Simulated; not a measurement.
A plane-wave DFT run (scalar-relativistic PAW potentials unless the input names others): input and command.

```yaml
crystal:
  lattice:
    - [3.8887888923, 2.2451933138, 4.3374933728]
    - [-3.8887888923, 2.2451933138, 4.3374933728]
    - [0.0, -4.4903866275, 4.3374933728]
  atoms:
    - { symbol: Cs, position: [0.2427592789, 0.2427592789, 0.2427592789] }
    - { symbol: Cs, position: [0.7572407211, 0.7572407211, 0.7572407211] }
    - { symbol: P, position: [0.5, 0.3371621241, 0.6628378759] }
    - { symbol: P, position: [0.6628378759, 0.5, 0.3371621241] }
    - { symbol: P, position: [0.3371621241, 0.6628378759, 0.5] }
basis:
  ecutwfc: 420
kpoints:
  mp_grid: { grid: [6, 6, 6] }
hamiltonian:
  xc: pbe
scf:
  max_iter: 60
output:
  forces: true
  eigenvalues: true
  stress: true
relax:
  adjacent_minimum: "off"
  f_tol: 0.01
  max_steps: 80
  cell: { stress_tol: 0.05 }
```

```bash
dft run input.yaml --threads 1 --pin off --max-ram 2560MiB --backend cpu --events-out ev --progress --plain --runs-dir out
```

Task: What will the program do with this input?

Result: The program refuses it, because of no occupation method (scf.occupations: {"method": "gaussian", "width": 0.1} → not typed). With the sound run's settings it is accepted.

Abridged log:
```
Error: YAML parse error: `scf.occupations.method` is required: fixed only where the cell keeps a band gap throughout the run, explicit beside scf.occupations.values (under evaluate: without them), else a smearing such as fermi_dirac (scf.occupations.width is optional; its entry in the input reference gives the default)
```